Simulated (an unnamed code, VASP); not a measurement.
CuO: VASP beside the unnamed code

```
Cu O
1.0
     2.83633    0.00000    0.00000
    -1.41816    2.45633    0.00000
     0.00000    0.00000    2.76811
Cu O
1 1
Direct
  0.00000 0.00000 0.00000
  0.66667 0.33333 0.50000
```

Measurements of this composition are mostly on another form, of space group No. 15.

Alike in both runs: task single point; functional PBE; k mesh 11 × 11 × 10; occupations fermi-dirac, width 0.05 eV; no spin polarisation.

|  | VASP | unnamed code |
| --- | --- | --- |
| version | VASP 6.6.1 | unnamed code |
| potentials or method | VASP PAW PBE potentials, release 64 (Cu, O) | unnamed-code PAW |
| plane-wave cutoff (eV) | 520 | 420 |
| valence electrons in the cell | 17 | 25 |

The unnamed code gave:

```
gap on the k mesh at the Fermi level (eV)       : none
pressure (GPa)                                  : -0.5
largest component of the traceless stress (GPa) : 6.86
```

Task: Which values does VASP return?

Result: gap on the k mesh at the Fermi level (eV): none; pressure (GPa): -0.4; largest component of the traceless stress (GPa): 6.87.

A gap of «none» marks a metal or a gap that the smearing closes. The two sets of potentials don't hold the same shells in valence.

Caveats: an odd number of electrons without spin polarisation forces a metal; a magnetic or distorted state may lie lower; the run has no spin polarisation; semilocal functionals often make such compounds metallic where correlation or magnetic order opens a gap, which also shifts bond lengths; the pressure holds a Pulay correction of +0.7 GPa for the finite cutoff (unnamed code).

Run times:

- unnamed code: 4.7 s of wall time on 2 threads of an AMD EPYC (Zen 3), started by `dft run input.yaml --threads 2 --pin off --max-ram 5632MiB --backend cpu --events-out ev --progress --plain --runs-dir out`.

Each time is that of a single run on a shared host, so it is rough. A run may also have computed things that aren't shown. The unnamed code was a development build. These times show the scale of the cost.
